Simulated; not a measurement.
The elements of this relaxed trial crystal are hidden behind letters.

```
lattice vectors (Å)
   5.0586    0.0000    0.0000
  -2.5293    4.3809    0.0000
   0.0000    0.0000    9.7437
fractional positions
X 0.8445 0.4223 0.0833
X 0.5777 0.4223 0.4167
X 0.4223 0.8445 0.2500
X 0.5777 0.1555 0.7500
X 0.1555 0.5777 0.5833
X 0.4223 0.5777 0.9167
Z 0.6315 0.2629 0.2500
Z 0.2629 0.6315 0.0833
Z 0.3685 0.6315 0.4167
Z 0.7371 0.3685 0.5833
Z 0.6315 0.3685 0.9167
Z 0.3685 0.7371 0.7500
```

Computed with DFT PBE, scalar-relativistic, plane waves, PAW. Cutoff 420 eV, Γ-centred 12×12×4 mesh (12-atom cell), Gaussian smearing of 0.10 eV, no spin polarisation.

* Space group: P6_122 (No. 178)
* Conventional cell: a = 5.059 Å, c = 9.744 Å
* Volume per atom: 17.99 Å³
* Density: 1.93 g/cm³
* Energy over the elements: +0.33 eV/atom
* Gap on the 12×12×4 mesh of the 12-atom cell: 0 eV (the bands overlap slightly)

Energies are uncorrected and count from the elements' standard states at the same level.

Question: X is a p-block element of period 2 and Z is a p-block element of period 3. Which elements are they?

Answer: X = B, Z = P, so the formula is BP. Density times volume gives a mean mass of 1.93 × 17.99/1.6605 = 20.9 u per atom, and this set has 20.9 u. Among the elements that the hints allow, noble gases aside, only these give it. B is surrounded by 3 P at 1.83–1.89 Å; P is surrounded by 3 B at 1.83–1.89 Å.

The zero gap may come from the functional, which often closes small gaps, or the cell may be a true semimetal. Symmetry constrained the relaxation, so the result can be a saddle point. Another cell of BP relaxed alike, in P3_121, lies 0.57 eV/atom lower, so this cell isn't the stable form at this level.

Wall time of the runs with 12 atoms in the input, where recorded: PBE single point, 14 s; PBE cell relaxation (4 runs), 97 s to 5.2 min each. They ran on one thread of Arm Neoverse N1. Launch command: `dft run input.yaml --threads 1 --pin off --max-ram 2560MiB --backend cpu --events-out ev --progress --plain --runs-dir out`. The times give a sense of scale, and aren't a controlled comparison. The hosts were shared, and the program was a development build.
